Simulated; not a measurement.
**BN: a single-point run**

The task is a single-point run on BN. The structure is shown as the input types it.

Method: density functional or hybrid calculation with the settings of its input, plane waves (as first typed).

2 further runs of the same task are left out: 2 that didn't finish.

## 1. The system as given

The structure is cubic, space group F-43m (No. 216). The conventional cell has a = 3.610 Å, b = 3.610 Å, c = 3.610 Å, α = 90.00°, β = 90.00°, γ = 90.00°. Around B (site symmetry -43m) lie 4 N at 1.56 Å. N (site symmetry -43m) has 4 B at 1.56 Å as nearest neighbours.

Structure file:

```cif
data_structure
_symmetry_space_group_name_H-M 'P 1'
_symmetry_Int_Tables_number 1
_cell_length_a 2.5524
_cell_length_b 2.5524
_cell_length_c 2.5524
_cell_angle_alpha 60.000
_cell_angle_beta 60.000
_cell_angle_gamma 60.000
_cell_volume 11.76
loop_
_atom_site_label
_atom_site_type_symbol
_atom_site_fract_x
_atom_site_fract_y
_atom_site_fract_z
_atom_site_occupancy
B1 B 0.00000 0.00000 0.00000 1
N1 N 0.25000 0.25000 0.25000 1
```

## 2. Input and run

input.yaml reads:

```yaml
crystal:
  lattice:
    - [0.0, 1.8048254497, 1.8048254497]
    - [1.8048254497, 0.0, 1.8048254497]
    - [1.8048254497, 1.8048254497, 0.0]
  atoms:
    - { symbol: B, position: [0.0, 0.0, 0.0] }
    - { symbol: "N", position: [0.25, 0.25, 0.25] }
kpoints:
  mp_grid: { grid: [6, 6, 6] }
hamiltonian:
  xc: hse06
scf:
  occupations: { method: fixed }
  n_extra_bands: 4
  exx: { max_outer_iter: 2 }
output:
  forces: true
  stress: true
  eigenvalues: true
```

Run with:

```console
> dft run input.yaml --threads 4 --pin off --max-ram 3686MiB --backend cpu --events-out ev --progress --plain --runs-dir out
```

What happens when this is run?

This run ends as converged, with warnings (stress exchange threshold loose, stress scf threshold loose). Its log warns: «output.stress: scf.convergence.dr2_threshold = 1e-7 eV (the SCF's general default) is looser than the 2e-10 eV advised for a printed stress (1e-10 eV for each atom of the ...»

In the input, scf.exx.max_outer_iter is 2. The risk: too low a cap on iterations. It still converged here, which does not make the setting sound.

The test: delete scf.exx.max_outer_iter (the default then holds).

Timing: of two timed runs behind this (inputs of 2 atoms), the shorter needed 5.9 s of wall time and the longer 6.5 s, on 4 threads (processor not recorded). For example: HSE06 single point, 5.9 s. The program was a development build.
